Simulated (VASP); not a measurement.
# W₇C₈: saddle point by the improved dimer method

W₇C₈, defect, 15 atoms in the cell. PBE, improved dimer method; PAW potentials W_sv, C (PBE set).

Path: a W atom hops into a neighbouring W vacancy; Atoms free in the vibrations (from 0): 0, 1, 7, 11, 13.

## Input

INCAR.step1:
```
SYSTEM = W7C8
PREC = Accurate
ENCUT = 400
EDIFF = 1E-7
ISMEAR = 1
SIGMA = 0.1
LREAL = .False.
LASPH = .True.
NELM = 100
ALGO = Normal
LWAVE = .False.
LCHARG = .False.
ISYM = 0
KPAR = 8
IBRION = 2
NSW = 100
ISIF = 2
EDIFFG = -0.005
POTIM = 0.5
```

INCAR.step2, as INCAR.step1 but for:
```
- EDIFF = 1E-7
- EDIFFG = -0.005
+ EDIFF = 1E-6
+ EDIFFG = -0.02
```

INCAR.step3, as INCAR.step2 but for:
```
- IBRION = 2
- NSW = 100
- ISIF = 2
- POTIM = 0.5
+ IBRION = 44
+ NSW = 600
```

INCAR.step4, as INCAR.step3 but for:
```
- EDIFF = 1E-6
- IBRION = 44
- NSW = 600
- EDIFFG = -0.02
+ EDIFF = 1E-7
+ IBRION = 5
+ NFREE = 2
+ POTIM = 0.015
+ NSW = 1
```

KPOINTS:
```
k-points
0
Gamma
  4 4 3
```

POSCAR.step1:
```
W7C8
1.0
    5.8130000000      0.0000000000      0.0000000000
   -2.9065000000      5.0342056722      0.0000000000
    0.0000000000      0.0000000000      5.6732000000
W C
7 8
Direct
    0.0000000000      0.0000000000      0.5000000000
    0.0000000000      0.5000000000      0.0000000000
    0.0000000000      0.5000000000      0.5000000000
    0.5000000000      0.0000000000      0.0000000000
    0.5000000000      0.0000000000      0.5000000000
    0.5000000000      0.5000000000      0.0000000000
    0.5000000000      0.5000000000      0.5000000000
    0.3333333334      0.1666666666      0.2500000000
    0.3333333334      0.1666666666      0.7500000000
    0.3333333334      0.6666666667      0.2500000000
    0.3333333334      0.6666666667      0.7500000000
    0.8333333334      0.1666666666      0.2500000000
    0.8333333334      0.1666666666      0.7500000000
    0.8333333334      0.6666666667      0.2500000000
    0.8333333334      0.6666666667      0.7500000000
```

POSCAR.step2:
```
W7C8
1.0
    5.8130000000      0.0000000000      0.0000000000
   -2.9065000000      5.0342056722      0.0000000000
    0.0000000000      0.0000000000      5.6732000000
W C
7 8
Direct
    0.0000000000      0.0000000000      0.0000000000
    0.0000000000      0.5000000000      0.0000000000
    0.0000000000      0.5000000000      0.5000000000
    0.5000000000      0.0000000000      0.0000000000
    0.5000000000      0.0000000000      0.5000000000
    0.5000000000      0.5000000000      0.0000000000
    0.5000000000      0.5000000000      0.5000000000
    0.3333333334      0.1666666666      0.2500000000
    0.3333333334      0.1666666666      0.7500000000
    0.3333333334      0.6666666667      0.2500000000
    0.3333333334      0.6666666667      0.7500000000
    0.8333333334      0.1666666666      0.2500000000
    0.8333333334      0.1666666666      0.7500000000
    0.8333333334      0.6666666667      0.2500000000
    0.8333333334      0.6666666667      0.7500000000
```

POSCAR.step3:
```
W7C8                                    
1.0
    5.8130000000      0.0000000000      0.0000000000
   -2.9065000000      5.0342056722      0.0000000000
    0.0000000000      0.0000000000      5.6732000000
W C
7 8
Direct
    0.0022841874      0.9898624846      0.2679559062
    0.9947097265      0.4970741055      0.0134329012
   -0.0099787101      0.4979242176      0.5168914600
    0.5130886287      0.0033703759      1.0128988852
    0.4989127822      0.9999487406      0.5162768711
    0.5005579325      0.5004174350      1.0133195738
    0.5042013272      0.4979406413      0.5200626669
    0.3876145906      0.1927533238      0.2663463978
    0.3454668196      0.1746463722      0.7711277796
    0.3325152816      0.6660767650      0.2726720370
    0.3292991688      0.6652735905      0.7677757782
    0.8115611314      0.1910328925      0.2705175865
    0.8197599330      0.1765412666      0.7608997028
    0.8041071275      0.6196959109      0.2706142342
    0.8237682270      0.6506955755      0.7643800957

   -0.0000000273     -0.0000001578     -0.9575273190
    0.0181927504      0.0105031694      0.0683947852
   -0.0180701074     -0.0104325328      0.0683948376
   -0.0000000211     -0.0210073288      0.0683948440
   -0.0000000049      0.0208653878      0.0683947788
   -0.0181928130      0.0105031721      0.0683948239
    0.0180701192     -0.0104325640      0.0683947991
   -0.0000252655     -0.0000148178      0.0295993671
   -0.0000252634     -0.0000148287      0.1071902437
    0.0000000473      0.0000001522      0.1231258136
    0.0000000417      0.0000001548      0.0136638012
    0.0000252896     -0.0000148500      0.0295993932
    0.0000253055     -0.0000148301      0.1071902270
   -0.0000000301      0.0000299143      0.0295989942
   -0.0000000211      0.0000299594      0.1071906105
```

POSCAR.step4:
```
W7C8
1.0
    5.8130000000      0.0000000000      0.0000000000
   -2.9065000000      5.0342056722      0.0000000000
    0.0000000000      0.0000000000      5.6732000000
W C
7 8
Selective dynamics
Direct
    0.9995442691      0.9992835780      0.2668953098  T T T
    0.9967370888      0.4980990446      0.0155456317  T T T
    0.9967339657      0.4981164285      0.5184318179  F F F
    0.5008189802      0.0019666247      0.0155606255  F F F
    0.5009108070      0.0019588564      0.5184280462  F F F
    0.5006231758      0.4979303584      0.0155501628  F F F
    0.5005640381      0.4979174027      0.5184714592  F F F
    0.3844823855      0.1917233344      0.2670795098  T T T
    0.3750827732      0.1870485331      0.7669905498  F F F
    0.3327535881      0.6659712776      0.2670154701  F F F
    0.3326638669      0.6660128479      0.7669694271  F F F
    0.8072096812      0.1917511344      0.2670546442  T T T
    0.8115114622      0.1874588285      0.7670968380  F F F
    0.8069137761      0.6144157250      0.2670414804  T T T
    0.8113182961      0.6235997232      0.7670409036  F F F
```

POSCAR.step5:
```
W7C8
1.0
    5.8130000000      0.0000000000      0.0000000000
   -2.9065000000      5.0342056722      0.0000000000
    0.0000000000      0.0000000000      5.6732000000
W C
7 8
Selective dynamics
Direct
    0.0000000015      0.9999999951      0.5000000004  T T T
    0.9900714182      0.4950357077      0.0000000034  T T T
    0.0016351186      0.5008175436      0.5000000039  F F F
    0.5049642987      0.0099285978      0.9999999972  F F F
    0.4991824558      0.9983648885      0.4999999963  F F F
    0.5049642828      0.4950357229      0.9999999986  F F F
    0.4991824261      0.5008175738      0.4999999996  F F F
    0.3466731550      0.1733365865      0.2594764156  T T T
    0.3466731526      0.1733365866      0.7405235881  F F F
    0.3333333366      0.6666666808      0.2366658758  F F F
    0.3333333381      0.6666666825      0.7633341242  F F F
    0.8266634372      0.1733365646      0.2594764140  T T T
    0.8266634356      0.1733365650      0.7405235874  F F F
    0.8266634068      0.6533268210      0.2594764186  T T T
    0.8266634037      0.6533268168      0.7405235769  F F F
```

Commands (each step's output is kept before the next begins):
```
cat potpaw_PBE.64/W_sv/POTCAR potpaw_PBE.64/C/POTCAR > POTCAR
cp INCAR.step1 INCAR
cp POSCAR.step1 POSCAR
mpirun -np 8 vasp_std > vasp.out
cp INCAR.step2 INCAR
cp POSCAR.step2 POSCAR
mpirun -np 8 vasp_std > vasp.out
# the block under the positions in POSCAR is the starting axis: the straight line between the two relaxed ends
cp INCAR.step3 INCAR
cp POSCAR.step3 POSCAR
mpirun -np 8 vasp_std > vasp.out
# POSCAR: the saddle point
cp INCAR.step4 INCAR
cp POSCAR.step4 POSCAR
mpirun -np 8 vasp_std > vasp.out
# POSCAR: the relaxed minimum
cp POSCAR.step5 POSCAR
mpirun -np 8 vasp_std > vasp.out
```

## Result

- Barrier (eV): 3.534
- Barrier with zero-point energies (eV): 3.610
- Imaginary frequency (cm⁻¹): 57
- Imaginary modes at the saddle: 1
- Attempt frequency (THz): 0.8
- Force evaluations of the dimer: 41
- Largest force left (eV/Å): 0.0192

Vibrations (cm⁻¹; a negative value is imaginary):

| Mode | Minimum | Saddle |
|---|---|---|
| 1 | 668 | 897 |
| 2 | 667 | 810 |
| 3 | 640 | 810 |
| 4 | 628 | 762 |
| 5 | 587 | 761 |
| 6 | 586 | 678 |
| 7 | 569 | 672 |
| 8 | 472 | 672 |
| 9 | 472 | 653 |
| 10 | 211 | 217 |
| 11 | 209 | 206 |
| 12 | 197 | 188 |
| 13 | 193 | 146 |
| 14 | 149 | 127 |
| 15 | 140 | -57 |

Harmonic rate, classical:

| Temperature (K) | Jumps per second |
|---|---|
| 300 | 3.2e-48 |
| 600 | 1.6e-18 |
| 900 | 1.2e-08 |

The cell is WC (16 atoms) with one W atom missing.

Limits: the cell holds 15 atoms, so the vacancy or interstitial meets its own images and the barrier isn't that of a lone defect; the attempt frequency counts five atoms alone, the hopping one and four around it, while all others are held.

VASP 6.6.1 took 3136 s on 8 cores (Intel Xeon Platinum 8488C (Sapphire Rapids)), a shared host.
